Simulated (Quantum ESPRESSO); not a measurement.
## NiO2: single point with RPBE+U

The system is NiO2.

```
Ni O
1.0
     2.68009    0.00000    0.00000
    -1.34004    2.32102    0.00000
     0.00000    0.00000    4.32354
Ni O
1 2
Direct
  0.00000 0.00000 0.00000
  0.33333 0.66667 0.25200
  0.66667 0.33333 0.74800
```

The cell comes from a database or a generator and needn't be the stable form of this composition.

```yaml
Program: Quantum ESPRESSO 7.5
Task: single point
Functional: RPBE
Potentials_or_basis: PseudoDojo 0.4.1 SR PBE standard
Cutoff: 1333 eV
Density_cutoff: 5333 eV
k_mesh: 8 × 8 × 5
Occupations: gaussian, width 0.05 eV
Spin: collinear spin, ferromagnetic start
Starting_moments: "[4.0, 0.0, 0.0] μB"
Hubbard_terms: Ni d U = 4 eV
```

| Property | Result |
| --- | --- |
| Pressure | 13.2 GPa |
| Largest force | 1.581 eV/Å |
| Band gap on the k mesh | 1.13 eV, indirect (least direct gap 1.36 eV) |
| Net moment | 0.00 μB per cell |
| Absolute moment | 0.00 μB per cell |
| Valence electrons inside the program's atomic spheres | Ni 15.16; O 5.14 |

Forces in eV/Å, atoms in the order of the input:
```
Ni   0.000  0.000  0.000
O    0.000  0.000 -1.581
O    0.000  0.000  1.581
```

Stress tensor (GPa, compression positive):
```
22.05  0.00  0.00
 0.00 22.05  0.00
 0.00  0.00 -4.42
```

Levels at points of the mesh, in eV from the valence-band top:
Spin up:
| k point | band 13 | band 14 | band 15 | band 16 | band 17 | band 18 |
| --- | --- | --- | --- | --- | --- | --- |
| (0.00, 0.00, 0.00) | -0.31 | -0.31 | 0.00 | 2.22 | 2.22 | 8.65 |
| (0.00, -0.50, 0.00) | -2.45 | -1.89 | -1.44 | 1.99 | 2.36 | 12.53 |
Spin down:
```
            k point  band 12  band 13  band 14  band 15  band 16  band 17  band 18  band 19
 (0.00, 0.00, 0.00)    -1.74    -0.31    -0.31     0.00     2.22     2.22     8.65    12.33
(0.00, -0.50, 0.00)    -2.58    -2.45    -1.89    -1.44     1.99     2.36    12.53    14.30
```

Eigenvalues of the final occupation matrices:
| site | spin | trace | eigenvalues |
| --- | --- | --- | --- |
| Ni 1 3d | 1 | 4.11 | 0.57 0.57 0.99 0.99 0.99 |
| Ni 1 3d | 2 | 4.11 | 0.57 0.57 0.99 0.99 0.99 |

It took 98 s on 2 MPI ranks on Arm Neoverse N1, on a shared host, peak memory 0.32 GiB a rank.

Caveat: the potentials were made for another functional, which shifts forces and pressure; the starting moments collapsed, and a magnetic state may lie lower; an odd mesh through Γ misses points on the zone boundary, where band edges often lie. The state reached can hang on the start; a lower one may exist.
